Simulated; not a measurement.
Level of theory: DFT PBE, scalar-relativistic, plane waves, PAW. Settings: cutoff 420 eV, Γ-centred meshes spaced at most about 0.3 Å⁻¹, and about 0.25 Å⁻¹ or finer for metals (2π included), Gaussian smearing. Spin is collinear in cells that carry moments; the others ran without spin or lost their moments.

Each guess is relaxed in cell and atoms at zero pressure, on a coarse mesh first where it starts far from rest and then on a converged one. The steps can't lower the symmetry of the start, but it can rise. Energies are static (0 K, no zero-point motion).

Two unrelaxed guesses for PbAuCl₃:

A.

```
Pb Au Cl
1.0
     4.98545    0.00000    0.00000
    -2.49273    4.31753    0.00000
     0.00000    0.00000    6.17526
Pb Au Cl
1 1 3
Direct
  0.00000 0.00000 0.50000
  0.00000 0.00000 0.00000
  0.50000 0.00000 0.00000
  0.00000 0.50000 0.00000
  0.50000 0.50000 0.00000
```

B.

```
Pb Au Cl
1.0
     5.29541    0.00000    0.00000
     0.00000    5.29541    0.00000
     0.00000    0.00000    5.29541
Pb Au Cl
1 1 3
Cartesian
  2.6477 2.6477 2.6477
  0.0000 0.0000 0.0000
  0.0000 2.6477 2.6477
  2.6477 0.0000 2.6477
  2.6477 2.6477 0.0000
```

**Question.** Do they relax into the same structure? If not, which is lower?

**Answer.** No. B ends lower, by 0.47 eV/atom. A: P6/mmm at 26.6 Å³/atom → P6/mmm at 34.3 Å³/atom; B: Pm-3m at 29.7 Å³/atom → Pm-3m (cubic perovskite type) at 34.0 Å³/atom. Counting Cl atoms around Au and Pb (those within 1.25 times the shortest such distance or 1.15 times the sum of covalent radii; the shortest distance is added where it is long for a bond), the end of A has Pb 12 from 4.0 Å, Au 6 from 3.1 Å and the end of B has Pb 6, Au 12 from 3.9 Å. End of A. Conventional cell: a = 6.101 Å, c = 5.322 Å. Pb is surrounded by 2 Au at 2.66 Å; Au has 2 Pb at 2.66 Å and 6 Cl at 3.05 Å; around Cl lie 4 Cl at 3.05 Å and 2 Au at 3.05 Å. End of B. Conventional cell: a = 5.539 Å. Around Pb lie 6 Cl at 2.77 Å; Au has 12 Cl at 3.92 Å (long contacts); Cl has 2 Pb at 2.77 Å, 4 Au at 3.92 Å and 8 Cl at 3.92 Å.

Ends held by symmetry can be saddle points. Neither end is the lowest form computed: that has the cubic perovskite type, space group Pm-3m (No. 221) and lies 109 meV/atom below the better end. Spin–orbit coupling, which can matter for Au and Pb, is left out. Another magnetic order may lie lower. Some structure types and database cells were kept out of the candidates from the start, so a known form may be missing.
